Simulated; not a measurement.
Relaxed sheet of BAs (a trial structure of the honeycomb type), cell area A = 9.865 Å²:

```yaml
crystal:
  lattice:
    - [3.37505, 0.00000, 0.00000]
    - [-1.68753, 2.92288, 0.00000]
    - [0.00000, 0.00000, 28.00000]
  periodic: [true, true, false]
  atoms:
    - { symbol: B, position: [0.33333, 0.66667, 0.50000] }
    - { symbol: As, position: [0.66667, 0.33333, 0.50000] }
```

Computed with an electronic-structure code, DFT PBE+D3(BJ), scalar-relativistic, plane waves, PAW. Settings: cutoff 420 eV, Γ-centred mesh 12×12×1 on the computed 2-atom cell, Gaussian smearing of 0.02 eV; no spin polarisation. The sheet is isolated along c (Coulomb cut-off).

Under biaxial strain, atoms relaxed, stress positive in compression; ΔE is the free energy at this smearing, of which the stress is the derivative:

| strain (%) | σxx (N/m) | σyy (N/m) | ΔE (meV/cell) | thickness (Å) |
| --- | --- | --- | --- | --- |
| -2 | 3.638 | 3.638 | 42.61 | 0.000 |
| +2 | -2.919 | -2.919 | 37.79 | 0.000 |

**Question.** Which in-plane elastic constants follow from the stresses?

**Answer.** With εxx = εyy = ε the tension along x is (C11 + C12)ε. The central difference gives C11 + C12 = (3.638 − (-2.919))/0.04 = 163.9 N/m and C22 + C12 = 163.9 N/m. The layer modulus for a change of area, (C11 + C22 + 2C12)/4, is 82.0 N/m.

**Question.** Do the energies agree?

**Answer.** The second difference [ΔE(−ε) + ΔE(+ε)]/(A·ε²) = (42.61 + 37.79) meV/(9.865 Å² × 0.0004) × 16.02 N/m per eV/Å² = 326.4 N/m should equal C11 + C22 + 2C12 = 327.9 N/m; they differ by 0.4 %, so the two routes agree. The stress in compression and in tension differ in size because of the third-order constants.

**Question.** The gap on the k mesh is 0.708 eV at −2 %, 0.753 eV unstrained and 0.790 eV at +2 %. What is its slope?

**Answer.** On the stretched side 19 meV a percent, on the compressed side 23 meV a percent.

The sheet resists a change of area with a layer modulus of 82.0 N/m, well below that of graphene or hexagonal BN. All three share a planar σ framework, but the large As atom makes the bonds longer and weaker. The larger stress in compression reflects the anharmonic bond potential, which is steeper on the short side.

The gap widens steadily from compression to tension. In a honeycomb sheet of this kind the band edges usually lie at K, where the π coupling between neighbouring B and As atoms cancels. The gap then depends on the difference in their p levels and on coupling within each sublattice. Stretching probably weakens the antibonding overlap between the diffuse As p orbitals, lowering the valence edge and opening the gap.

Equal strain along both axes leaves C11 and C12 unseparated, and the zero thickness doesn't rule out buckling under compression, because symmetry cancels the out-of-plane forces in a sheet that starts flat.

Wall times with 2 atoms in the input, where recorded: PBE+D3(BJ) relaxation (5 runs), 6.6 to 9.2 s each on one thread of Intel Xeon 6975P-C (Granite Rapids); PBE+D3(BJ) cell relaxation, 69 s on one thread of Intel Xeon at 2.5 GHz (Skylake/Cascade Lake). Launch command: `dft run input.yaml --threads 1 --pin off --max-ram 2560MiB --backend cpu --events-out ev --progress --plain --runs-dir out`. Each time covers all that its run computed. The hosts were shared, so the times are rough. The program was a development build.
